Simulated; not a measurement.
System: EuCl₂, 6 atoms in the cell.

All numbers below come from r²SCAN, plane waves, PAW datasets (generated hard set) (development build).

Cutoff 700 eV; k-mesh 4×4×3 Γ-centred; Fermi–Dirac smearing of 0.05 eV; starting moments Eu1 7, Eu2 -7 μB; no spin–orbit coupling.

```
CELL_PARAMETERS angstrom
4.92146 0.00000 0.00000
0.00000 4.92146 0.00000
0.00000 0.00000 6.96000
ATOMIC_POSITIONS crystal
Eu 0.00000 0.00000 0.00000
Eu 0.50000 0.50000 0.50000
Cl 0.00000 0.50000 0.25000
Cl 0.50000 0.00000 0.25000
Cl 0.00000 0.50000 0.75000
Cl 0.50000 0.00000 0.75000
```

**Question.** Would the cell expand or shrink if it were free to relax?

**Answer.** The pressure is -0.19 GPa, so at these settings the cell is stretched and would shrink.

**Question.** Metal or insulator on this mesh?

**Answer.** Gapped, with 1.61 eV between the highest filled and lowest empty level on the mesh.

The stress includes the program's correction for the finite plane-wave basis.

A gap read on the mesh is an upper bound of this method's gap, since the mesh can miss a band edge. The cell is a model and need not be the structure known for this compound. Spin–orbit coupling is left out; with heavy elements it can shift the gap and split levels by tenths of an eV. With an open f shell the self-consistent state may not be the lowest one. Potentials made with PBE were used with another functional. Semilocal functionals give gaps that mostly lie well below measured ones.
